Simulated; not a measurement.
A relaxed cell of SrIr2 is given with its symmetry left out. The cell was found from a structure generator's guess, not taken from experiment.

These are results of DFT PBE, scalar-relativistic, plane waves, PAW, not measurements. Cutoff 420 eV, Γ-centred mesh, Gaussian smearing, no spin polarisation.

```
Sr Ir
1.0
     4.23084    0.00000    0.00000
    -2.11542    3.66401    0.00000
     0.00000    0.00000    4.68444
Sr Ir
1 2
Direct
  0.00000 0.00000 0.00000
  0.66667 0.33333 0.50000
  0.33333 0.66667 0.50000
```

Energies over the elements count from the elements' standard structures at the same level, with no fitted energy shifts.

Problem. Find its symmetry and describe it.

Solution. P6/mmm (No. 191), the AlB2 type. Conventional cell: a = 4.231 Å, c = 4.684 Å. Sr is surrounded by 12 Ir at 3.38 Å and 6 Sr at 4.23 Å; Ir has 3 Ir at 2.44 Å and 6 Sr at 3.38 Å.

Problem. What is its formation energy per atom?

Solution. −0.13 eV/atom. Whether it is stable depends on the other phases of the system, which aren't compared here.

Problem. Is it a metal?

Solution. Yes, bands cross the Fermi level on the 12×12×10 mesh.

The last run used a 12×12×10 mesh (in the run's order of axes) for its 3-atom cell and Gaussian smearing of 0.10 eV. Spin–orbit coupling, which can matter for Ir, is left out. The cell is a metal run without spin; a magnetic state may lie lower. Symmetry constrained the relaxation, so the result can be a saddle point.

Wall time of the runs with 3 atoms in the input, where recorded: PBE single point, 1.7 s; PBE cell relaxation (3 runs), 9.4 to 52 s each. They ran on one thread of Arm Neoverse V2. Launch command: `dft run input.yaml --threads 1 --pin off --max-ram 2048MiB --backend cpu --events-out ev --progress --plain --runs-dir out`. The times give a sense of scale, and aren't a controlled comparison. The hosts were shared, and the program was a development build.
